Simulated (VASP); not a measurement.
# Sb (Pm-3m) in VASP: elastic constants with PBE

Aim: the elastic constants of Sb with PBE.

Program: VASP 6.6.1. These are calculated values, not measurements. Logs are shortened: lines on timing, memory, paths and dates and some standing lists are left out, and cuts for length are marked.

## 1. Starting point

It takes space group Pm-3m (No. 221, cubic). Conventional cell: a = 3.160 Å, b = 3.160 Å, c = 3.160 Å, α = 90.00°, β = 90.00°, γ = 90.00°. Around Sb (site symmetry m-3m) lie 6 Sb at 3.16 Å.

This isn't the form of Sb at room conditions, which is rhombohedral.

## 2. Elastic constants, PBE

The input, INCAR:

```
  ALGO = Normal
  EDIFF = 1E-8
  ENCUT = 600
  GGA = PE
  IBRION = 6
  ISIF = 3
  ISMEAR = -1
  LASPH = T
  LCHARG = F
  LREAL = F
  LWAVE = F
  NELM = 100
  NFREE = 2
  NSW = 1
  POTIM = 0.015
  PREC = Accurate
  SIGMA = 0.05
```

The input, KPOINTS:

```
k-points
0
Gamma
  6 6 6
```

The input, POSCAR:

```
Sb
1.0
    3.1600000000      0.0000000000      0.0000000000
    0.0000000000      3.1600000000      0.0000000000
    0.0000000000      0.0000000000      3.1600000000
Sb
1
Direct
    0.0000000000      0.0000000000      0.0000000000
```

Potentials or basis: VASP PAW PBE potentials, release 64 (Sb).

The run is started by

```console
$ cat potpaw_PBE.64/Sb/POTCAR > POTCAR
$ mpirun -np 1 vasp_std > vasp.out
```

OUTCAR:

```text
EDIFF = 1E-8
   ENCUT = 600
   GGA = PE
   IBRION = 6
   ISIF = 3
   ISMEAR = -1
   LASPH = T
   LREAL = F
   NELM = 100
   NFREE = 2
   NSW = 1
   POTIM = 0.015
   PREC = Accurate

 ion  position               nearest neighbor table
   1  0.000  0.000  0.000-

  LATTYP: Found a simple cubic cell.
 ALAT       =     3.1600000000

  Lattice vectors:

 A1 = (   3.1600000000,   0.0000000000,   0.0000000000)
 A2 = (   0.0000000000,   3.1600000000,   0.0000000000)
 A3 = (   0.0000000000,   0.0000000000,   3.1600000000)

Analysis of symmetry for initial positions (statically):
=====================================================================
 Subroutine PRICEL returns:
 Original cell was already a primitive cell.

 Routine SETGRP: Setting up the symmetry group for a
 simple cubic supercell.

 Subroutine GETGRP returns: Found 48 space group operations
 (whereof 48 operations were pure point group operations)
 out of a pool of 48 trial point group operations.

The static configuration has the point symmetry O_h .

Analysis of symmetry for dynamics (positions and initial velocities):
=====================================================================
 Subroutine PRICEL returns:
 Original cell was already a primitive cell.

 Routine SETGRP: Setting up the symmetry group for a
 simple cubic supercell.

 Subroutine GETGRP returns: Found 48 space group operations
 (whereof 48 operations were pure point group operations)
 out of a pool of 48 trial point group operations.

The dynamic configuration has the point symmetry O_h .

 Subroutine INISYM returns: Found 48 space group operations
 (whereof 48 operations are pure point group operations),
 and found     1 'primitive' translations

----------------------------------------------------------------------------------------

                                     Primitive cell

  volume of cell :      31.5545

  direct lattice vectors                    reciprocal lattice vectors
     3.160000000  0.000000000  0.000000000     0.316455696  0.000000000  0.000000000
     0.000000000  3.160000000  0.000000000     0.000000000  0.316455696  0.000000000
     0.000000000  0.000000000  3.160000000     0.000000000  0.000000000  0.316455696

  length of vectors
     3.160000000  3.160000000  3.160000000     0.316455696  0.316455696  0.316455696

  position of ions in fractional coordinates (direct lattice)
     0.000000000  0.000000000  0.000000000

  ion indices of the primitive-cell ions
   primitive index   ion index
                 1           1

----------------------------------------------------------------------------------------

 KPOINTS: k-points

Automatic generation of k-mesh.
 Grid dimensions read from file:
 generate k-points for:    6    6    6

 Generating k-lattice:

  Cartesian coordinates                     Fractional coordinates (reciprocal lattice)
     0.052742616  0.000000000  0.000000000     0.166666667  0.000000000  0.000000000
     0.000000000  0.052742616  0.000000000     0.000000000  0.166666667  0.000000000
[... 64 lines left out ...]
   NELECT =       5.0000    total number of electrons
   NUPDOWN=      -1.0000    fix difference up-down
   EMIN   =  10.00;   EMAX   =-10.00  energy-range for DOS
   EFERMI =   0.00;   METHOD = LEGACY
   ISMEAR =    -1;   SIGMA  =   0.05  broadening in eV -4-tet -1-fermi 0-gaus
   EFERMI_NEDOS =   21; number of points for ismear=-14 and -15
   IALGO  =     38    algorithm
   IMIX   =      4    mixing-type and parameters
     AMIX     =   0.40;   BMIX     =  1.00
     AMIX_MAG =   1.60;   BMIX_MAG =  1.00
  volume/ion in A,a.u.               =      31.55       212.94
  Fermi-wavevector in a.u.,A,eV,Ry     =   0.885886  1.674081 10.677766  0.784794
  Thomas-Fermi vector in A             =   2.006979
   LORBIT       =      0    0 simple, 1 ext, 2 COOP (PROOUT), +10 PAW based schemes
   GGA     = PE    functional components
   LHFCALC =     F    Hartree Fock is set to
   AEXX    =    0.0000 exact exchange contribution
   IVDW    =     0    specifies the selected vdW correction
   LEPSILON=     F    determine dielectric tensor
   LRPA    =     F    only Hartree local field effects (RPA)
 finite differences with symmetry
 non-spin polarized calculation
  energy-cutoff  :      600.00
  volume of cell :       31.55
 maximum number of plane-waves:      1068
 NGX is ok and might be reduce to    28
   NGX = 13   NGY = 13   NGZ = 13

--------------------------------------- Ionic step        1  -------------------------------------------

 number of electron       5.0000000 magnetization

 Free energy of the ion-electron system (eV)
  ---------------------------------------------------
  ext. energy  EPLUGINS =         0.00000000
  ---------------------------------------------------
  free energy    TOTEN  =        -4.11643584 eV

  energy without entropy =       -4.11071876  energy(sigma->0) =       -4.11357730

------------------------ aborting loop because EDIFF is reached ----------------------------------------

  FORCE on cell =-STRESS in cart. coord.  units (eV):
  Direction    XX          YY          ZZ          XY          YZ          ZX
  --------------------------------------------------------------------------------------
  -------------------------------------------------------------------------------------
  Total       -0.2921548     -0.2921548     -0.2921548     -0.0000000     -0.0000000      0.0000000
  in kB      -14.8341374    -14.8341374    -14.8341374     -0.0000000     -0.0000000      0.0000000
  external PRESSURE =     -14.8341374 kB  Pullay stress =       0.0000000 kB
[... 86 lines left out ...]
  FREE ENERGIE OF THE ION-ELECTRON SYSTEM (eV)
  ---------------------------------------------------
  free  energy   TOTEN  =        -4.1186773846 eV

  energy  without entropy=       -4.1113656435  energy(sigma->0) =       -4.11502151

[... ionic steps 4 to 12 ...]

--------------------------------------- Ionic step       13  -------------------------------------------

 number of electron       5.0000000 magnetization

------------------------ aborting loop because EDIFF is reached ----------------------------------------
[... 65 lines left out ...]
--------------------------------------- Ionic step       15  -------------------------------------------

 number of electron       5.0000000 magnetization

 Free energy of the ion-electron system (eV)
  ---------------------------------------------------
  ext. energy  EPLUGINS =         0.00000000
  ---------------------------------------------------
  free energy    TOTEN  =        -4.11643571 eV

  energy without entropy =       -4.11071863  energy(sigma->0) =       -4.11357717

 E-fermi :   6.6758     XC(G=0):  -9.3767

 val. band max:        6.5937156020   @ k =   0.5000   0.3333   0.3333
 cond. band min:       6.7524969712   @ k =   0.1667   0.1667   0.0000
 fundamental gap:      0.1587813692
 Fermi energy:         6.6758469634

 k-point     1 :       0.0000    0.0000    0.0000
  band No.  band energies     occupation
      1      -5.5066      2.00000
      2       9.5845      0.00000
      3       9.5845      0.00000
      4       9.5845      0.00000
      5      13.3256      0.00000
      6      13.3256      0.00000
[... 197 lines left out ...]
  FREE ENERGIE OF THE ION-ELECTRON SYSTEM (eV)
  ---------------------------------------------------
  free  energy   TOTEN  =        -4.1164357129 eV

  energy  without entropy=       -4.1107186316  energy(sigma->0) =       -4.11357717

 INTERNAL STRAIN TENSORS FROM STRAINED CELLS
 ============================================

 INTERNAL STRAIN TENSOR FOR ION    1 for displacements in x,y,z  (eV/Angst):
          X           Y           Z          XY          YZ          ZX
  --------------------------------------------------------------------------------
  x     0.00000     0.00000     0.00000     0.00000     0.00000    -0.00000
  y     0.00000     0.00000     0.00000     0.00000     0.00000     0.00000
  z     0.00000     0.00000     0.00000     0.00000     0.00000     0.00000

 INTERNAL STRAIN TENSORS FROM DISPLACED ATOMS
 ============================================

 INTERNAL STRAIN TENSOR FOR ION    1 for displacements in x,y,z  (eV/Angst):
          X           Y           Z          XY          YZ          ZX
  --------------------------------------------------------------------------------
  x     0.00000     0.00000     0.00000     0.00000     0.00000     0.00000
  y     0.00000     0.00000     0.00000     0.00000     0.00000     0.00000
  z     0.00000     0.00000     0.00000     0.00000     0.00000     0.00000

 Eigenvectors and eigenvalues of the dynamical matrix
 ----------------------------------------------------

   1 f/i=    0.000000 THz     0.000000 2PiTHz    0.000000 cm-1     0.000000 meV
             X         Y         Z           dx          dy          dz
      0.000000  0.000000  0.000000     1.000000    0.000000    0.000000

   2 f/i=    0.000000 THz     0.000000 2PiTHz    0.000000 cm-1     0.000000 meV
             X         Y         Z           dx          dy          dz
      0.000000  0.000000  0.000000     0.000000    1.000000    0.000000

   3 f/i=    0.000000 THz     0.000000 2PiTHz    0.000000 cm-1     0.000000 meV
             X         Y         Z           dx          dy          dz
      0.000000  0.000000  0.000000     0.000000    0.000000    1.000000

--------------------------------------------------------------------------------------------------------

 ELASTIC MODULI CONTR FROM IONIC RELAXATION (kBar)
 Direction    XX          YY          ZZ          XY          YZ          ZX
 --------------------------------------------------------------------------------
 XX           0.0000      0.0000      0.0000      0.0000      0.0000      0.0000
 YY           0.0000      0.0000      0.0000      0.0000      0.0000      0.0000
 ZZ           0.0000      0.0000      0.0000      0.0000      0.0000      0.0000
 XY           0.0000      0.0000      0.0000      0.0000      0.0000      0.0000
 YZ           0.0000      0.0000      0.0000      0.0000      0.0000      0.0000
 ZX           0.0000      0.0000      0.0000      0.0000      0.0000      0.0000
 --------------------------------------------------------------------------------

 TOTAL ELASTIC MODULI (kBar)
 Direction    XX          YY          ZZ          XY          YZ          ZX
 --------------------------------------------------------------------------------
 XX         855.1266    250.1519    250.1519      0.0000     -0.0000     -0.0000
 YY         250.1519    855.1266    250.1519      0.0000      0.0000      0.0000
 ZZ         250.1519    250.1519    855.1266     -0.0000     -0.0000     -0.0000
 XY           0.0000      0.0000     -0.0000    145.9692      0.0000      0.0000
 YZ          -0.0000      0.0000     -0.0000      0.0000    145.9692      0.0000
 ZX          -0.0000      0.0000     -0.0000      0.0000      0.0000    145.9692
 --------------------------------------------------------------------------------
```

Run time: 1.7 min. Hardware: 1 thread of Intel Xeon Platinum 8259CL at 2.50GHz (Skylake/Cascade Lake), shared host; peak memory 0.2 GiB.

What came out:

```yaml
Elastic_constants_C11_C12_C44: 84, 24, 15 GPa
Voigt_bulk_modulus: 44 GPa
```

Elastic tensor in Voigt notation (GPa, in the Cartesian axes of the cell as first typed):
```
84 24 24  0  0  0
24 84 24  0  0  0
24 24 84  0  0  0
 0  0  0 15  0  0
 0  0  0  0 15  0
 0  0  0  0  0 15
```

Clamped-ion elastic tensor (GPa):
```
84 24 24  0  0  0
24 84 24  0  0  0
24 24 84  0  0  0
 0  0  0 15  0  0
 0  0  0  0 15  0
 0  0  0  0  0 15
```

On the elastic constants: the cell is under a tension of 1.5 GPa (a pressure of −1.5 GPa), the mean of the first three numbers on the first "in kB" line of OUTCAR. VASP's IBRION = 6 tables leave the pressure out of the nine constants of the upper-left block (C11, C12, …, C33). This is a convention, and it matters only for a stressed cell: the moduli and the test of stability need the slopes of stress against strain, which include it. So 1.5 GPa was taken from those nine, and the others, such as C44, are unchanged. That makes C11 84 GPa in place of 86, and the Voigt bulk modulus 44 GPa in place of 45. The table in the OUTCAR excerpt is as VASP printed it.

Caveat: the cell is under stress, which shifts elastic constants.
